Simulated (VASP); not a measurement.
## BeSe (zincblende): a PBE relaxation of cell and atoms in VASP

INCAR

```
NELM = 120
LCHARG = .FALSE.
NBANDS = 11
LWAVE = .FALSE.
ISIF = 3
IBRION = 2
EDIFFG = -5E-3
NSW = 40
PREC = Accurate
ENCUT = 600
SIGMA = 0.02
LREAL = .FALSE.
ISMEAR = -1
LASPH = .TRUE.
GGA = PE
EDIFF = 1E-7
```

KPOINTS

```
KPOINTS created by Atomic Simulation Environment
0
Gamma
8 8 8
0 0 0
```

POSCAR

```
Be Se
 1.0000000000000000
     0.0000000000000000    2.3923085754000000    2.3923085754000000
     2.3923085754000000    0.0000000000000000    2.3923085754000000
     2.3923085754000000    2.3923085754000000    0.0000000000000000
 Be  Se
   1   1
Cartesian
  0.0000000000000000  0.0000000000000000  0.0000000000000000
  1.1961542877000000  1.1961542877000000  1.1961542877000000
```

VASP ran with the recommended PBE PAW datasets (8 valence electrons in the cell).

Command

```
mpirun -np 1 vasp_std
```

OSZICAR

```
N       E                     dE             d eps       ncg     rms          rms(c)
DAV:   1     0.224407756066E+02    0.22441E+02   -0.38611E+03   638   0.677E+02
DAV:   2    -0.763961680086E+01   -0.30080E+02   -0.28663E+02   840   0.112E+02
DAV:   3    -0.896222793703E+01   -0.13226E+01   -0.13204E+01   827   0.243E+01
DAV:   4    -0.896810384143E+01   -0.58759E-02   -0.58754E-02   790   0.185E+00
DAV:   5    -0.896811991203E+01   -0.16071E-04   -0.16070E-04   800   0.924E-02    0.329E+00
DAV:   6    -0.888782088986E+01    0.80299E-01   -0.45181E-02   741   0.110E+00    0.205E+00
DAV:   7    -0.885798056294E+01    0.29840E-01   -0.84120E-02   783   0.151E+00    0.242E-01
DAV:   8    -0.885903363571E+01   -0.10531E-02   -0.22985E-03   716   0.274E-01    0.656E-02
DAV:   9    -0.885924819466E+01   -0.21456E-03   -0.25291E-04   818   0.102E-01    0.311E-02
DAV:  10    -0.885925522733E+01   -0.70327E-05   -0.14423E-05   746   0.194E-02    0.772E-03
DAV:  11    -0.885926144675E+01   -0.62194E-05   -0.85060E-06   739   0.169E-02    0.224E-03
DAV:  12    -0.885926150281E+01   -0.56055E-07   -0.26880E-07   790   0.317E-03
   1 F= -.88592615E+01 E0= -.88592615E+01  d E =-.885926E+01
```

From OUTCAR

```
k-points           NKPTS =     29   k-points in BZ     NKDIM =     29   number of bands    NBANDS=     11

   NELECT =       8.0000    total number of electrons

   dimension x,y,z NGX =    30 NGY =   30 NGZ =   30
   dimension x,y,z NGXF=    60 NGYF=   60 NGZF=   60

  energy-cutoff  :      600.00
  volume of cell :       34.78
      direct lattice vectors                 reciprocal lattice vectors
     0.000000000  2.590722991  2.590722991    -0.192996319  0.192996319  0.192996319
     2.590722991  0.000000000  2.590722991     0.192996319 -0.192996319  0.192996319
     2.590722991  2.590722991  0.000000000     0.192996319  0.192996319 -0.192996319

 k-points in reciprocal lattice and weights: KPOINTS created by Atomic Simulation Env
   0.00000000  0.00000000  0.00000000       0.002
   0.12500000  0.00000000  0.00000000       0.016
   0.25000000  0.00000000  0.00000000       0.016
   0.37500000  0.00000000  0.00000000       0.016
   0.50000000  0.00000000  0.00000000       0.008
   0.12500000  0.12500000  0.00000000       0.012
   0.25000000  0.12500000  0.00000000       0.047
   0.37500000  0.12500000  0.00000000       0.047
   ...

 E-fermi :   3.5528

 k-point     1 :       0.0000    0.0000    0.0000
  band No.  band energies     occupation
      1     -10.5057      2.00000
      2       3.1550      2.00000
      3       3.1550      2.00000
      4       3.1550      2.00000
      5       7.3614      0.00000
      6       8.1668      0.00000
      7       8.1668      0.00000
      8       8.1668      0.00000
      9      15.0651      0.00000
     10      15.6063      0.00000
     11      15.6063      0.00000

 k-point     2 :       0.1250    0.0000    0.0000
  band No.  band energies     occupation
      1     -10.3573      2.00000
      2       1.8682      2.00000
      3       2.9515      2.00000
      4       2.9515      2.00000
      5       7.6426      0.00000
      6       8.5058      0.00000
      7       8.5058      0.00000
      8       9.1963      0.00000
      9      14.6978      0.00000
     10      14.6978      0.00000
     11      15.2609      0.00000

 k-point     3 :       0.2500    0.0000    0.0000
  band No.  band energies     occupation
      1      -9.9547      2.00000
      2      -0.1744      2.00000
      3       2.5497      2.00000
      4       2.5497      2.00000
      5       7.5668      0.00000
      6       9.0423      0.00000
      7       9.0423      0.00000
      8      11.3470      0.00000
      9      14.3818      0.00000
     10      14.3818      0.00000
     11      15.1356      0.00000

 k-point     4 :       0.3750    0.0000    0.0000
  band No.  band energies     occupation
      1      -9.4613      2.00000
      2      -1.7828      2.00000
      3       2.2278      2.00000
      4       2.2278      2.00000
      5       7.4556      0.00000
      6       9.1627      0.00000
      7       9.1627      0.00000
      8      12.8301      0.00000
      9      15.4071      0.00000
     10      15.6091      0.00000
     11      15.6091      0.00000

 k-point     5 :       0.5000    0.0000    0.0000
  band No.  band energies     occupation
      1      -9.2155      2.00000
      2      -2.4142      2.00000
      3       2.1104      2.00000
      4       2.1104      2.00000
      5       7.4108      0.00000
      6       9.1186      0.00000
      7       9.1186      0.00000
      8      13.1024      0.00000
      9      16.5199      0.00000
     10      17.3175      0.00000
     11      17.3175      0.00000

 k-point     6 :       0.1250    0.1250    0.0000
  band No.  band energies     occupation
      1     -10.3078      2.00000
      2       2.0476      2.00000
      3       2.5656      2.00000
      4       2.5656      2.00000
      5       7.6277      0.00000
      6       8.7211      0.00000
      7       9.0973      0.00000
      8       9.0973      0.00000
      9      13.2794      0.00000
     10      15.8035      0.00000
     11      15.9271      0.00000

 k-point     7 :       0.2500    0.1250    0.0000
  band No.  band energies     occupation
      1      -9.9886      2.00000
      2       0.4271      2.00000
      3       2.1001      2.00000
      4       2.2638      2.00000
      5       7.7073      0.00000
      6       8.9424      0.00000
      7       9.8700      0.00000
      8      10.3252      0.00000
      9      13.1667      0.00000
     10      15.7669      0.00000
     11      16.2455      0.00000

 k-point     8 :       0.3750    0.1250    0.0000
  band No.  band energies     occupation
      1      -9.5151      2.00000
      2      -1.2414      2.00000
      3       1.7956      2.00000
      4       1.8178      2.00000
      5       7.8429      0.00000
      6       9.1647      0.00000
      7      10.0747      0.00000
      8      11.1992      0.00000
      9      14.9012      0.00000
     10      16.0590      0.00000
     11      16.5714      0.00000

 k-point     9 :       0.5000    0.1250    0.0000
  band No.  band energies     occupation
      1      -9.1617      2.00000
      2      -2.1824      2.00000
      3       1.3900      2.00000
      4       1.8112      2.00000
      5       7.8980      0.00000
      6       9.1411      0.00000
      7       9.8290      0.00000
      8      12.7860      0.00000
      9      15.1880      0.00000
     10      17.3346      0.00000
     11      17.4189      0.00000

 k-point    10 :      -0.3750    0.1250    0.0000
  band No.  band energies     occupation
      1      -9.2451      2.00000
      2      -1.9761      2.00000
      3       1.2240      2.00000
      4       2.0731      2.00000
      5       8.0459      0.00000
      6       9.2510      0.00000
      7       9.5656      0.00000
      8      12.9158      0.00000
      9      15.0504      0.00000
     10      15.3339      0.00000
     11      17.6380      0.00000

 k-point    11 :      -0.2500    0.1250    0.0000
  band No.  band energies     occupation
      1      -9.6805      2.00000
      2      -0.7445      2.00000
      3       1.3852      2.00000
      4       2.5133      2.00000
      5       8.1996      0.00000
      6       9.2248      0.00000
      7       9.4489      0.00000
      8      11.3838      0.00000
      9      13.5233      0.00000
     10      15.4782      0.00000
     11      16.7579      0.00000

 k-point    12 :      -0.1250    0.1250    0.0000
  band No.  band energies     occupation
      1     -10.1230      2.00000
      2       0.8579      2.00000
      3       2.0000      2.00000
      4       2.9165      2.00000
      5       8.1006      0.00000
      6       8.6605      0.00000
      7       8.9959      0.00000
      8      10.2758      0.00000
      9      13.5255      0.00000
     10      14.6039      0.00000
     11      16.2416      0.00000

 k-point    13 :       0.2500    0.2500    0.0000
  band No.  band energies     occupation
      1      -9.7703      2.00000
      2       0.2622      2.00000
      3       1.5651      2.00000
      4       1.5651      2.00000
      5       6.9376      0.00000
      6       8.8976      0.00000
      7      11.0831      0.00000
      8      11.0831      0.00000
      9      13.1245      0.00000
     10      16.8793      0.00000
     11      17.2885      0.00000

 k-point    14 :       0.3750    0.2500    0.0000
  band No.  band energies     occupation
      1      -9.3788      2.00000
      2      -0.8120      2.00000
      3       0.9972      2.00000
      4       1.2368      2.00000
      5       6.9888      0.00000
      6       8.8167      0.00000
      7      11.3509      0.00000
      8      11.7605      0.00000
      9      15.0946      0.00000
     10      17.4259      0.00000
     11      17.6097      0.00000

 k-point    15 :       0.5000    0.2500    0.0000
  band No.  band energies     occupation
      1      -9.0183      2.00000
      2      -1.6405      2.00000
      3       0.2659      2.00000
      4       1.2221      2.00000
      5       7.2444      0.00000
      6      10.2251      0.00000
      7      11.1413      0.00000
      8      11.5849      0.00000
      9      15.6478      0.00000
     10      17.5364      0.00000
     11      17.7883      0.00000

 k-point    16 :      -0.3750    0.2500    0.0000
  band No.  band energies     occupation
      1      -8.9683      2.00000
      2      -1.7134      2.00000
      3      -0.1825      2.00000
      4       1.5211      2.00000
      5       7.6302      0.00000
      6      10.9174      0.00000
      7      11.0518      0.00000
      8      12.5332      0.00000
      9      13.5103      0.00000
     10      15.0668      0.00000
     11      18.8699      0.00000

 ...

  Total        0.0050433      0.0050433      0.0050433     -0.0000000     -0.0000000     -0.0000000
  in kB        0.2323430      0.2323430      0.2323430     -0.0000000     -0.0000000     -0.0000000
  external PRESSURE =       0.2323430 kB  Pullay stress =       0.0000000 kB

 POSITION                                       TOTAL-FORCE (eV/Angst)
 -----------------------------------------------------------------------------------
      0.00000      0.00000      0.00000        -0.000000     -0.000000     -0.000000
      1.29536      1.29536      1.29536         0.000000      0.000000      0.000000
 -----------------------------------------------------------------------------------
    total drift:                                0.000000      0.000000      0.000000

  FREE ENERGIE OF THE ION-ELECTRON SYSTEM (eV)
  ---------------------------------------------------
  free  energy   TOTEN  =        -8.8592615028 eV

  energy  without entropy=       -8.8592615028  energy(sigma->0) =       -8.85926150
```

CONTCAR

```
Be Se
   1.00000000000000
     0.0000000000000000    2.5907229911138185    2.5907229911138185
     2.5907229911138185    0.0000000000000000    2.5907229911138185
     2.5907229911138185    2.5907229911138185    0.0000000000000000
  Be              Se
     1     1
Direct
     0.0000000000000000    0.0000000000000000    0.0000000000000000
     0.2500000000000000    0.2500000000000000    0.2500000000000000

  0.00000000E+00  0.00000000E+00  0.00000000E+00
  0.00000000E+00  0.00000000E+00  0.00000000E+00
```

| Quantity | Value |
| --- | --- |
| relaxed cell vector lengths | 3.664, 3.664, 3.664 Å |
| relaxed cell volume | 34.78 Å³ |

The run was restarted once from its relaxed cell; OSZICAR and OUTCAR are the second run's.

The run (the restart alone) took about 14 s on one core of a shared host (Intel Xeon Platinum 8488C) and held 0.17 GiB at most.
